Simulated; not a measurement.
A plane-wave DFT run (scalar-relativistic PAW potentials unless the input names others): input and command.

```yaml
crystal:
  lattice:
    - [0.0, 2.5603, 2.5603]
    - [2.5603, 0.0, 2.5603]
    - [2.5603, 2.5603, 0.0]
  atoms:
    - { symbol: Li, position: [0.0, 0.0, 0.0] }
    - { symbol: Cl, position: [0.5, 0.5, 0.5] }
basis:
  ecutwfc: 420
kpoints:
  mp_grid: { grid: [0, 8, 8] }
hamiltonian:
  xc: lda
scf:
  occupations: { method: gaussian, width: 0.02 }
  max_iter: 100
output:
  forces: true
  eigenvalues: true
  stress: true
```

```bash
dft run input.yaml --threads 1 --pin off --max-ram 2560MiB --backend cpu --events-out ev --progress --plain --runs-dir out
```

Problem. What is wrong with this input?

Solution. The program refuses it, because of a mesh with a zero (kpoints.mp_grid.grid: [8, 8, 8] → [0, 8, 8]). With the sound run's settings it is accepted.

Abridged log:
```
Error: invalid value for `kpoints.mp_grid.grid`: each dimension must be in 1..=255
```